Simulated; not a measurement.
## A series in volume per atom on Ni

All results are calculated. Periodic Kohn-Sham DFT of a crystal at fixed atoms; pressure and stress are positive in compression; the energy is the free energy less that of spherical unpolarised free atoms; site moments are those in the method's own spheres, positive along +z.

Cell of the first row (space group P6_3/mmc, No. 194):
```
cell vectors (Å)
   2.4431     0.0000     0.0000
  -1.2216     2.1158     0.0000
   0.0000     0.0000     4.0159
atoms (fractions of the cell vectors)
Ni  0.33333  0.66667  0.25000
Ni  0.66667  0.33333  0.75000
```

Settings of every row: method all-electron LAPW; functional PBE; relativity scalar; k mesh 15x15x8; filling fermi-dirac; smearing width 0.05 eV; basis error target 1 meV/atom; nucleus gaussian.

Atom:
| element | start moment (bohr magneton) |
| --- | --- |
| Ni | 1.5 |
| Ni | 1.5 |

Limits: the cell comes from a prototype or a list of computed structures and needn't be the stable phase.

| row | volume per atom (Å³) | pressure (GPa) | energy less free atoms (eV/atom) | cell moment (bohr magneton) |
| --- | --- | --- | --- | --- |
| 1 | 10.379 | 11.49 | -7.0681 | 1.294 |
| 2 | 10.652 | 5.317 | -7.0823 | 1.301 |
| 3 | 10.926 | -0.014 | -7.0868 | 1.307 |
| 4 | 11.199 | ? | ? | ? |
| 5 | 11.472 | -8.583 | -7.0714 | 1.316 |

Question: what pressure and energy less free atoms should row 4 give?

Worked fit of pressure. Take u = (V_r/V)^(2/3) − 1 with V_r = 10.789 Å³ an atom, which is twice the finite (Eulerian) strain; such expansions in the strain, on which the Birch-Murnaghan equation of state is built, carry the rest volume and the bulk modulus. The shown rows have u = 0.02616, 0.00856, -0.00838, -0.0401. Least squares give pressure = 2.5559 + 316.198 × u + 959.47 × u² GPa; a straight line predicts inner rows, each left out in turn, worse (root mean square 0.66 against 0.032 GPa). The rows lie off it by 0.006, -0.016, 0.012, -0.002 (root mean square 0.01 GPa). The pressure vanishes at u = -0.0083, or V = 10.92 Å³ an atom, and there the bulk modulus at fixed shape and fractions is B = −V dP/dV = (2/3)(1 + u) dP/du = 199 GPa. Letting shape and atoms relax would as a rule lower it, by much in layered, chain or molecular crystals. The withheld row has u = -0.02456, so the fit gives 2.5559 + 316.198 × (-0.02456) + 959.47 × (-0.02456)² = -4.631 GPa.

The calculation gave -4.614 GPa. The fit lies 0.017 GPa (0.085 % of the column's range) below it; its largest miss of a shown row is 0.016 GPa.

Worked fit of energy less free atoms. Take u = (V_r/V)^(2/3) − 1 with V_r = 10.789 Å³ an atom, which is twice the finite (Eulerian) strain; such expansions in the strain, on which the Birch-Murnaghan equation of state is built, carry the rest volume and the bulk modulus. The shown rows have u = 0.02616, 0.00856, -0.00838, -0.0401. Least squares give energy less free atoms = −7.08568 + 0.2659 × u + 15.516 × u² eV/atom; a straight line predicts inner rows, each left out in turn, worse (root mean square 0.011 against 5.8e-05 eV/atom). All shown rows lie on it to the printed digit. Its lowest point lies at u = -0.0086, or V = 10.93 Å³ an atom, and the curvature there gives the bulk modulus at fixed shape and fractions, B = (4/9)(1 + u)² E″(u)/V = 199 GPa. Letting shape and atoms relax would as a rule lower it, by much in layered, chain or molecular crystals. The withheld row has u = -0.02456, so the fit gives −7.08568 + 0.2659 × (-0.02456) + 15.516 × (-0.02456)² = -7.0829 eV/atom.

The calculation gave -7.0827 eV/atom. The fit lies 0.0002 eV/atom (1.1 % of the column's range) below it; its largest miss of a shown row is 0.0000 eV/atom.

The other values of row 4: cell moment 1.312 bohr magneton.

Time and hardware: 5 timed runs behind this (inputs of 2 atoms) took 55 to 60 s of wall time each (median 56 s), on one thread (processor not recorded). The program was a development build.
